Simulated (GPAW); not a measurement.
A calculation with GPAW 26.7.0 of MoP (ASE script, structure typed inline):

Contents of run.py:

```python
from ase import Atoms
from ase.dft.bandgap import bandgap
from ase.io import write
from ase.units import Bohr, GPa
from gpaw import GPAW, PW
from gpaw.elf import elf_from_dft_calculation

atoms = Atoms(['Mo', 'P'],
              cell=[[0.0, 2.47573, 2.47573],
                    [2.47573, 0.0, 2.47573],
                    [2.47573, 2.47573, 0.0]],
              scaled_positions=[[0.5, 0.5, 0.5],
                                [0.0, 0.0, 0.0]],
              pbc=True)

calc = GPAW(mode=PW(600),
            xc='PBE',
            kpts={'size': (9, 9, 9), 'gamma': True},
            occupations={'name': 'fermi-dirac', 'width': 0.05},
            nbands=20,
            convergence={'density': 1e-05, 'energy': 1e-05},
            maxiter=150,
            txt='gpaw.txt')
atoms.calc = calc
energy = atoms.get_potential_energy()
forces = atoms.get_forces()
stress = atoms.get_stress()
calc.write('gs.gpw')
write('result.traj', atoms)
print(f'Energy: {energy:.6f} eV')
print('Forces (eV/A):')
print(forces.round(4))
print('Stress (GPa):', (stress / GPa).round(3))
print('Fermi level:', round(calc.get_fermi_level(), 4), 'eV')
print(f'Gap: {bandgap(calc)[0]:.4f} eV, direct: {bandgap(calc, direct=True)[0]:.4f} eV')

# fields on the real-space grid
write('density.cube', atoms, data=calc.get_pseudo_density() * Bohr**3)
write('potential.cube', atoms, data=calc.get_electrostatic_potential())
write('elf.cube', atoms, data=elf_from_dft_calculation(calc).data)
```

Potentials or basis: GPAW PAW data sets (gpaw-data 1.2.1), pw.

Launch:

```console
$ OMP_NUM_THREADS=1 python run.py
```

The cell was built by a generator and needn't be a form met in nature.

Q: Write the same calculation in another form: native input, structure from a POSCAR.

A: As run:

run.py

```python
from ase.io import read
from gpaw import PW
from gpaw.dft import DFT

atoms = read('POSCAR')

dft = DFT(atoms,
          mode=PW(600),
          xc='PBE',
          kpts={'size': (9, 9, 9), 'gamma': True},
          occupations={'name': 'fermi-dirac', 'width': 0.05},
          nbands=20,
          convergence={'density': 1e-05, 'energy': 1e-05},
          maxiter=150,
          txt='gpaw.txt')
print(f'Energy: {dft.calculate_energy():.6f} eV')
print('Forces (eV/A):')
print(dft.calculate_forces().round(4))
print('Stress (eV/A^3):', dft.calculate_stress().round(6))
dft.write_gpw_file('gs.gpw')
```

POSCAR

```
MoP
1.0
    0.0000000000      2.4757300000      2.4757300000
    2.4757300000      0.0000000000      2.4757300000
    2.4757300000      2.4757300000      0.0000000000
Mo P
1 1
Direct
    0.5000000000      0.5000000000      0.5000000000
    0.0000000000      0.0000000000      0.0000000000
```

Potentials or basis: GPAW PAW data sets (gpaw-data 1.2.1), pw.

Command:

```sh
$ OMP_NUM_THREADS=1 python run.py
```

Both were run:

|  | ASE script, structure typed inline | native input, structure from a POSCAR |
| --- | --- | --- |
| Pressure | 0.4 GPa | 0.4 GPa |
| Band gap on the k mesh | none (metal or under the smearing width) | none (metal or under the smearing width) |

Keys that steer only the numerical path or the files written may differ.

Two timed runs behind this (PBE single point; inputs of 2 atoms) needed 13 s of wall time each, on one thread of Arm Neoverse V1. The hosts were shared with other jobs.
